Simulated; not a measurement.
Elements on the sites of an ideal zinc blende lattice, at a guessed lattice constant:

```
Be S Zn Cd
1.0
    -5.27698   -5.27698    0.00000
     0.00000    5.27698    5.27698
    -5.27698    5.27698   -5.27698
Be S Zn Cd
1 12 9 2
Direct
  0.33333 0.66667 0.66667
  0.33333 0.16667 0.91667
  0.83333 0.16667 0.91667
  0.66667 0.33333 0.58333
  0.16667 0.33333 0.58333
  0.50000 0.50000 0.25000
  0.00000 0.50000 0.25000
  0.33333 0.66667 0.91667
  0.83333 0.66667 0.91667
  0.66667 0.83333 0.58333
  0.16667 0.83333 0.58333
  0.50000 0.00000 0.25000
  0.00000 0.00000 0.25000
  0.50000 0.00000 0.00000
  0.83333 0.16667 0.66667
  0.33333 0.16667 0.66667
  0.16667 0.33333 0.33333
  0.50000 0.50000 0.00000
  0.00000 0.50000 0.00000
  0.83333 0.66667 0.66667
  0.66667 0.83333 0.33333
  0.16667 0.83333 0.33333
  0.00000 0.00000 0.00000
  0.66667 0.33333 0.33333
```

Cell and atoms were relaxed without symmetry on coarser meshes and computed once more. Theory: DFT PBE, scalar-relativistic, plane waves, PAW.

Settings: cutoff 420 eV, Γ-centred mesh 4×4×3 on the computed 24-atom cell, Gaussian smearing of 0.02 eV; no spin polarisation.

The relaxation ran on 2×2×2 (shifted) and then 3×3×2 k points with a smearing of 0.1 eV, from sites shaken by 0.02 Å.

Question: What does the relaxation give?

Answer: A volume of 20.51 Å³/atom and a gap on the mesh of 1.92 eV. It lies 0.79 eV/atom below the elements' standard states (static lattices, no corrections for gases). The atoms leave their sites by 0.14 Å (root mean square) and 0.31 Å at most, and the cell stretches by up to 0.1 % at fixed volume.

```xyz
24
Lattice="-5.4756 -5.4696 0.0001 -0.0001 5.4696 5.4756 -5.4776 5.4717 -5.4775" Properties=species:S:1:pos:R:3 pbc="T T T"
Be   -5.4725    5.4733   -0.0105
S    -6.8870    4.0513   -4.0671
S    -9.5290    1.4121   -4.0669
S    -6.8745    1.4009   -1.4128
S    -4.2148    4.2115   -1.3051
S    -3.9839    1.4229    1.4783
S    -1.4193    3.9846    1.4752
S    -6.7080    6.7029   -1.2459
S    -9.5292    4.0513   -1.4248
S    -6.7673    4.2115    1.2473
S    -4.2141    6.7624    1.2478
S    -3.9869    3.9845    4.0427
S    -7.0215    1.5448    3.9164
Zn   -8.1349    8.1300    0.0033
Zn   -8.2071   -0.0034   -2.7448
Zn   -5.4644    2.7342   -2.7460
Zn   -2.8092    2.8121   -0.0110
Zn   -8.1341    5.4553   -2.6719
Zn   -5.4587    8.1301   -2.6729
Zn   -8.2075    2.7343   -0.0027
Zn   -5.4734    2.8121    2.6527
Zn   -2.8108    5.4683    2.6514
Cd   -5.5658    0.0920    5.3721
Cd   -5.4153   -0.0521    0.0467
```

An odd mesh misses points on the zone edge, so a gap read on it can be too wide.

Cost: 2 runs of about 11 core-minutes in all (earlier runs that led there not counted), on Arm Neoverse V1 (shared hosts).